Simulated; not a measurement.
# Relaxing RbAlMo

All numbers below come from DFT PBE, scalar-relativistic, plane waves, PAW. Cutoff 420 eV, Γ-centred k mesh, Gaussian smearing, no spin polarisation in the final step.

The start puts RbAlMo on the sites of a reported LiBeAs cell (P4/nmm, No. 129), with Rb in place of Li, Al in place of Be, Mo in place of As, at a guessed volume.

```
CELL_PARAMETERS angstrom
4.51624 0.00000 0.00000
0.00000 4.51624 0.00000
0.00000 0.00000 7.49173
ATOMIC_POSITIONS crystal
Rb 0.00000 0.50000 0.35300
Rb 0.50000 0.00000 0.64700
Al 0.00000 0.00000 0.00000
Al 0.50000 0.50000 0.00000
Mo 0.00000 0.50000 0.77830
Mo 0.50000 0.00000 0.22170
```

Steps on the 4×4×2 mesh (6 atoms). 10 of 10 steps are shown, and the free energy counts from the last. Trial steps that were taken back and renewals of the plane-wave basis can be among the rows.

```csv
step,ΔF (meV/atom),V (Å³/atom),P (GPa),largest force component (eV/Å)
1,581.0,25.47,-1.28,1.816
2,478.7,25.23,1.71,0.801
3,406.9,26.57,1.71,0.918
4,300.3,28.05,1.45,1.467
5,203.3,29.28,1.63,0.864
6,119.0,30.97,1.34,0.936
7,32.0,32.53,0.97,0.744
8,9.3,33.91,0.72,0.471
9,3.8,33.84,0.01,0.025
10,0.0,33.84,0.16,0.027
```

A final relaxation ran on a 8×8×4 mesh. The relaxed crystal, P4/nmm (No. 129):

Space group P4/nmm:1 (No. 129). a = 4.940 Å, b = 4.940 Å, c = 8.985 Å, α = 90.00°, β = 90.00°, γ = 90.00°
```json
{"atom": "Rb", "site": "2c", "symmetry": "4mm", "x": "0.0000", "y": "0.5000", "z": "0.3298"}
{"atom": "Al", "site": "2a", "symmetry": "-4m2", "x": "0.0000", "y": "0.0000", "z": "0.0000"}
{"atom": "Mo", "site": "2c", "symmetry": "4mm", "x": "0.0000", "y": "0.5000", "z": "0.9509"}
```

```json
{
 "Volume per atom": "36.54 Å³",
 "Density": "3.16 g/cm³",
 "Energy over the elements": "0.87 eV/atom",
 "Gap on the 8×8×4 mesh": "0 eV (a metal)"
}
```

The zero of energy is the elements' standard structures at the same level; no fitted shifts are applied.

The final run used a 8×8×4 mesh on its 6-atom cell and 0.10 eV smearing. The k mesh leaves about 4 meV/atom of noise in metals.

Symmetry constrained the relaxation, so the result can be a saddle point.

Cost: 4 runs of about 5.2 core-minutes in all, on Arm Neoverse V1 (shared hosts).